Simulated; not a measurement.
# BeI₂ (CdCl2 type): the band gap by level of theory

All numbers come from a PAW code. All values are calculated for a non-magnetic cell, which may be hypothetical.

The cell is BeI₂ (CdCl2 type); cell and atoms were relaxed with r2SCAN+rVV10. The symmetry is R-3m (No. 166, trigonal); conventional cell a = 3.834 Å, c = 20.027 Å, 28.33 Å³ an atom. Around Be lie 6 I at 2.68 Å; around I lie 3 Be at 2.68 Å.

Relaxed lattice by functional, symmetry kept:
```json
{"functional": "PBE-D3(BJ)", "k mesh": "8×8×8", "a (Å)": "3.794", "c (Å)": "19.827", "volume (Å³/atom)": "27.46"}
{"functional": "r2SCAN+rVV10", "k mesh": "8×8×8", "a (Å)": "3.834", "c (Å)": "20.027", "volume (Å³/atom)": "28.33"}
{"functional": "PBE-D4", "k mesh": "8×8×8", "a (Å)": "3.798", "c (Å)": "19.868", "volume (Å³/atom)": "27.57"}
```

Gaps on the r2SCAN+rVV10 cell, each the least over its mesh and the special points:
```json
{"level": "LDA", "k mesh": "8×8×8", "gap (eV)": "2.09", "kind": "indirect", "edges": "(-0.367, -0.367, -0.237) → F", "least direct gap (eV)": "2.54", "rough cost": "9 core-seconds"}
{"level": "PBE", "k mesh": "8×8×8", "gap (eV)": "2.14", "kind": "indirect", "edges": "(1/4, 3/8, 3/8) → F", "least direct gap (eV)": "2.59", "rough cost": "13 core-seconds"}
{"level": "PBE+SOC", "k mesh": "8×8×8", "gap (eV)": "1.98", "kind": "indirect", "edges": "F–Γ (0.75) → F", "least direct gap (eV)": "2.29", "rough cost": "70 core-seconds"}
{"level": "r2SCAN", "k mesh": "8×8×8", "gap (eV)": "2.51", "kind": "indirect", "edges": "(-0.367, -0.367, -0.237) → F", "least direct gap (eV)": "2.98", "rough cost": "22 core-seconds"}
{"level": "HSE06", "k mesh": "6×6×6", "gap (eV)": "2.93", "kind": "indirect", "edges": "(-0.367, -0.367, -0.237) → F", "least direct gap (eV)": "3.41", "rough cost": "10 core-minutes"}
{"level": "DDH-PBE0", "k mesh": "6×6×6", "gap (eV)": "3.18", "kind": "indirect", "edges": "(-0.367, -0.367, -0.237) → F", "least direct gap (eV)": "3.66", "rough cost": "11 core-minutes"}
{"level": "PBE0", "k mesh": "6×6×6", "gap (eV)": "3.61", "kind": "indirect", "edges": "(-0.367, -0.367, -0.237) → F", "least direct gap (eV)": "4.10", "rough cost": "11 core-minutes"}
{"level": "G0W0@PBE (253 empty bands, 120 eV, 4×4×4)", "k mesh": "4×4×4", "gap (eV)": "3.25", "kind": "–", "edges": "(1/4, -1/2, -1/2) → F (mesh)", "least direct gap (eV)": "–", "rough cost": "6 core-minutes"}
{"level": "G0W0@PBE (629 empty bands, 220 eV, 4×4×4)", "k mesh": "4×4×4", "gap (eV)": "3.36", "kind": "–", "edges": "(1/4, -1/2, -1/2) → F (mesh)", "least direct gap (eV)": "–", "rough cost": "40 core-minutes"}
```
PBE: smearing of 0.02 eV; the others have fixed occupations.
Wave cutoffs: 420 eV, 500 eV (r2SCAN).
Points off the special ones are mesh points or PBE's searched band edges, reused at the other levels.
The G0W0 gap is PBE's gap over the path plus the quasiparticle shift read on the mesh. The G0W0 figures hold for the stated bands, cutoff and mesh and aren't extrapolated.
Costs come from shared machines and give only the order; PBE's includes the band path. The runs had 2 threads of Arm Neoverse V1, on a shared host.

With HSE06 the valence top lies at k = (-0.367, -0.367, -0.237) and the conduction bottom at F, 2.93 eV higher; the smallest vertical gap, at F, is 3.41 eV. Spin-orbit coupling changes the PBE gap by -0.15 eV, to 1.98 eV.

Set against the finite-basis gap of 3.36 eV from G0W0@PBE (629 empty bands, 220 eV, 4×4×4), the closest functional is DDH-PBE0, which differs by -0.18 eV, at about 30 times r2SCAN's cost; G0W0 itself took about 120 times r2SCAN's cost. The others: PBE0 +0.25, HSE06 -0.43, r2SCAN -0.85, PBE -1.22, LDA -1.27 eV. The yardstick's own error is a tenth of an eV or more. r2SCAN covers 48 % of the step from PBE to HSE06, while HSE06 needs about 27 times r2SCAN's cost (on a coarser mesh). Spin-orbit coupling moves the least or the direct gap by up to 0.30 eV, so it has to be included where a tenth of an eV counts. All these functionals give a gap of the same kind, indirect.

Only the levels marked +SOC include spin-orbit coupling.

Coordinates of k points refer to the reciprocal vectors of the primitive cell of the runs.
